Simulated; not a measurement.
# Guessed and relaxed cells of ZnO

The guess for ZnO was made by a generator: 3-connected net, two elements alternating (P6_122, No. 178). Lengths were set from tabulated atomic sizes, so they are only a guess.

start.cif

```cif
data_structure
_symmetry_space_group_name_H-M 'P6_122'
_symmetry_Int_Tables_number 178
_cell_length_a 4.8628
_cell_length_b 4.8628
_cell_length_c 8.2524
_cell_angle_alpha 90.000
_cell_angle_beta 90.000
_cell_angle_gamma 120.000
_cell_volume 169.00
loop_
_atom_site_label
_atom_site_type_symbol
_atom_site_symmetry_multiplicity
_atom_site_Wyckoff_symbol
_atom_site_fract_x
_atom_site_fract_y
_atom_site_fract_z
_atom_site_occupancy
Zn1 Zn 6 b 0.80000 0.40000 0.08333 1
O1 O 6 b 0.60000 0.20000 0.25000 1
```

Method: DFT PBE, scalar-relativistic, plane waves, PAW. Cutoff 420 eV, Gaussian smearing, Γ-centred meshes. Cell and atoms relax first on a coarse mesh and then on a converged one. In between, the cell is made exact in the group found at 0.06 Å. The steps can't lower the symmetry of their start. No spin polarisation.

end.cif

```cif
data_structure
_symmetry_space_group_name_H-M 'P6_122'
_symmetry_Int_Tables_number 178
_cell_length_a 5.1783
_cell_length_b 5.1783
_cell_length_c 9.8193
_cell_angle_alpha 90.000
_cell_angle_beta 90.000
_cell_angle_gamma 120.000
_cell_volume 228.02
loop_
_atom_site_label
_atom_site_type_symbol
_atom_site_symmetry_multiplicity
_atom_site_Wyckoff_symbol
_atom_site_fract_x
_atom_site_fract_y
_atom_site_fract_z
_atom_site_occupancy
Zn1 Zn 6 b 0.76808 0.38404 0.08333 1
O1 O 6 b 0.59879 0.19758 0.25000 1
```

The symmetry stays P6_122 (No. 178). The volume per atom grows by 34.9 %, from 14.1 to 19.0 Å³. The shortest distance goes from 1.68 Å (Zn–O) to 1.88 Å (Zn–O). The ratio c/a of the conventional cell changes by a factor of 1.12. The energy falls by about 0.76 eV/atom (the start's value is from the coarse mesh).

```
Volume per atom                           : 19.00 Å³
Density                                   : 3.56 g/cm³
Energy over the elements                  : −1.137 eV/atom
Gap on the 6×6×4 mesh of the 12-atom cell : 0.91 eV
```

Formation energies are uncorrected and refer to the elements' standard structures at the same level (O₂ as a molecule). Whether it is stable depends on the other phases of the system, which aren't compared here.

The last run used Gaussian smearing of 0.02 eV. Kohn–Sham gaps at this level usually fall short of measured ones. A later test with randomly moved atoms led to a structure 197 meV/atom lower, so this end is a saddle point or a shallow minimum. In all, the 3 runs took 6 min on 1 thread of Intel(R) Xeon(R) Platinum 8259CL CPU @ 2.50GHz (Skylake/Cascade Lake), with other jobs on the host.
